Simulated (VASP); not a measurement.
Here is a VASP 6.6.1 calculation.

INCAR

```
PREC     = Accurate       # precision mode
ENCUT    = 400            # plane-wave cutoff, eV
EDIFF    = 1E-6           # SCF threshold, eV
ISMEAR   = 0              # smearing method
SIGMA    = 0.05           # smearing width, eV
LREAL    = Auto         
LASPH    = True           # aspherical terms in the spheres
NELM     = 80             # most SCF steps
ALGO     = Fast           # electronic algorithm
ISIF     = 2              # what is computed and relaxed
LWAVE    = False          # write WAVECAR
LCHARG   = False          # write CHGCAR
GGA      = PE             # functional
IVDW     = 12             # dispersion correction
NBANDS   = 335            # bands
ISYM     = 0            
LUSENCCL = False
```

The input KPOINTS:

```
Automatic mesh
0
Gamma
  3 2 1
```

POSCAR

```
Ti24H2O49
1.0
    6.4968971055      0.0000000000      0.0000000000
    0.0000000000      8.8770000000      0.0000000000
    0.0000000000      0.0000000000     27.7752373912
O Ti H
49 24 2
Direct
    0.0000000000      0.0000000000      0.0900082316
    0.5000000000      0.0000000000      0.2069630755
    0.0000000000      0.0000000000      0.1810926640
    0.6947000000      0.1666666667      0.1355504478
    0.3053000000      0.1666666667      0.1355504478
    0.0000000000      0.0000000000      0.3239179194
    0.5000000000      0.0000000000      0.2980475079
    0.1947000000      0.1666666667      0.2525052917
    0.8053000000      0.1666666667      0.2525052917
    0.5000000000      0.0000000000      0.4408727632
    1.0000000000      0.0000000000      0.4150023518
    0.6947000000      0.1666666667      0.3694601356
    0.3053000000      0.1666666667      0.3694601356
    0.5000000000      0.0000000000      0.5319571957
    0.1947000000      0.1666666667      0.4864149794
    0.8053000000      0.1666666667      0.4864149794
    0.0000000000      0.3333333333      0.0900082316
    0.5000000000      0.3333333333      0.2069630755
    0.0000000000      0.3333333333      0.1810926640
    0.6947000000      0.5000000000      0.1355504478
    0.3053000000      0.5000000000      0.1355504478
    0.0000000000      0.3333333333      0.3239179194
    0.5000000000      0.3333333333      0.2980475079
    0.1947000000      0.5000000000      0.2525052917
    0.8053000000      0.5000000000      0.2525052917
    0.5000000000      0.3333333333      0.4408727632
    1.0000000000      0.3333333333      0.4150023518
    0.6947000000      0.5000000000      0.3694601356
    0.3053000000      0.5000000000      0.3694601356
    0.5000000000      0.3333333333      0.5319571957
    0.1947000000      0.5000000000      0.4864149794
    0.8053000000      0.5000000000      0.4864149794
    0.0000000000      0.6666666667      0.0900082316
    0.5000000000      0.6666666667      0.2069630755
    0.0000000000      0.6666666667      0.1810926640
    0.6947000000      0.8333333333      0.1355504478
    0.3053000000      0.8333333333      0.1355504478
    0.0000000000      0.6666666667      0.3239179194
    0.5000000000      0.6666666667      0.2980475079
    0.1947000000      0.8333333333      0.2525052917
    0.8053000000      0.8333333333      0.2525052917
    0.5000000000      0.6666666667      0.4408727632
    1.0000000000      0.6666666667      0.4150023518
    0.6947000000      0.8333333333      0.3694601356
    0.3053000000      0.8333333333      0.3694601356
    0.5000000000      0.6666666667      0.5319571957
    0.1947000000      0.8333333333      0.4864149794
    0.8053000000      0.8333333333      0.4864149794
    0.0000000000      0.6666666667      0.5620866999
    0.5000000000      0.0000000000      0.1355504478
    1.0000000000      0.1666666667      0.1355504478
    0.0000000000      0.0000000000      0.2525052917
    0.5000000000      0.1666666667      0.2525052917
    0.5000000000      0.0000000000      0.3694601356
    1.0000000000      0.1666666667      0.3694601356
    0.0000000000      0.0000000000      0.4864149794
    0.5000000000      0.1666666667      0.4864149794
    0.5000000000      0.3333333333      0.1355504478
    1.0000000000      0.5000000000      0.1355504478
    0.0000000000      0.3333333333      0.2525052917
    0.5000000000      0.5000000000      0.2525052917
    0.5000000000      0.3333333333      0.3694601356
    1.0000000000      0.5000000000      0.3694601356
    0.0000000000      0.3333333333      0.4864149794
    0.5000000000      0.5000000000      0.4864149794
    0.5000000000      0.6666666667      0.1355504478
    1.0000000000      0.8333333333      0.1355504478
    0.0000000000      0.6666666667      0.2525052917
    0.5000000000      0.8333333333      0.2525052917
    0.5000000000      0.6666666667      0.3694601356
    1.0000000000      0.8333333333      0.3694601356
    0.0000000000      0.6666666667      0.4864149794
    0.5000000000      0.8333333333      0.4864149794
    0.9703204563      0.5657696268      0.5723138143
    0.5000000000      0.6666666667      0.5668803895
```

Potentials or basis: VASP PAW PBE potentials, release 64 (O, Ti_sv, H).

Command:

```console
$ cat potpaw_PBE.64/O/POTCAR potpaw_PBE.64/Ti_sv/POTCAR potpaw_PBE.64/H/POTCAR > POTCAR
$ mpirun -np 1 vasp_std > vasp.out
```

Problem. Estimate the dispersion energy per atom.

Solution. -0.203 eV.

Problem. Predict the largest force.

Solution. 3.455 eV/Å.

Problem. What does it give for the band gap on the k mesh?

Solution. 1.17 eV, indirect (least direct gap 1.19 eV).

Forces on the atoms (eV/Å):
```
O    0.000  0.001  1.707
O    0.000 -0.004 -1.609
O    0.000  0.002  1.930
O   -1.620  0.000 -0.798
O    1.620  0.000 -0.798
O   -0.001  0.086  0.293
O    0.000 -0.005 -0.359
O    0.492  0.000  0.068
O   -0.492  0.000  0.068
O   -0.005 -0.318 -1.326
O    0.006  0.115  1.473
O    0.329  0.001 -0.045
O   -0.329  0.002 -0.045
O   -0.003 -0.548 -1.690
O   -1.340  0.037  0.829
O    1.339  0.026  0.831
O    0.000 -0.001  1.707
O    0.000  0.004 -1.608
O    0.000 -0.003  1.929
O   -1.621  0.001 -0.798
O    1.621  0.001 -0.798
O    0.000 -0.090  0.288
O    0.000  0.006 -0.357
O    0.497 -0.005  0.068
O   -0.497 -0.005  0.068
O    0.006  0.341 -1.314
O   -0.008 -0.105  1.495
O    0.259 -0.001 -0.061
O   -0.259 -0.001 -0.063
O    0.019  0.603 -1.591
O   -0.582 -0.880  0.270
O    0.626 -0.794  0.359
O    0.000  0.000  1.705
O    0.000  0.000 -1.597
O    0.000  0.000  1.914
O   -1.621 -0.001 -0.798
O    1.621 -0.001 -0.798
O    0.001  0.000  0.143
O    0.000  0.000 -0.279
O    0.497  0.005  0.068
O   -0.497  0.005  0.068
O    0.002 -0.020 -0.558
O   -0.012 -0.054 -0.042
O    0.258  0.000 -0.063
O   -0.260 -0.001 -0.062
O    0.021 -0.053  0.709
O   -0.688  0.690  0.339
O    0.625  0.801  0.261
O    0.148  0.693 -2.357
Ti   0.000  0.000  2.842
Ti   0.000  0.000 -3.455
Ti   0.000 -0.003 -0.941
Ti   0.000  0.000  0.745
Ti   0.001 -0.038  0.701
Ti   0.000 -0.010 -0.685
Ti  -0.045 -0.868 -2.649
Ti  -0.003 -0.077  3.156
Ti   0.000  0.000  2.842
Ti   0.000  0.008 -3.450
Ti   0.000  0.003 -0.939
Ti   0.000 -0.023  0.722
Ti  -0.001  0.036  0.694
Ti   0.002  0.501 -0.326
Ti   0.073  0.682 -2.920
Ti  -0.072 -3.038  1.190
Ti   0.000  0.000  2.839
Ti   0.000 -0.008 -3.450
Ti   0.000  0.000 -0.889
Ti   0.000  0.023  0.722
Ti   0.000  0.002  0.492
Ti  -0.002 -0.495 -0.318
Ti   0.053  0.245  2.503
Ti   0.044  3.105  1.292
H   -0.171 -0.622  0.465
H   -0.033  0.049  0.042
```

Run time: the PBE+D3(BJ) single point behind this (75 atoms in its input) took 20 min of wall time on one NVIDIA H100 GPU, with one MPI rank of AMD EPYC 7R13 (Zen 3). The host and GPU were shared with other jobs.
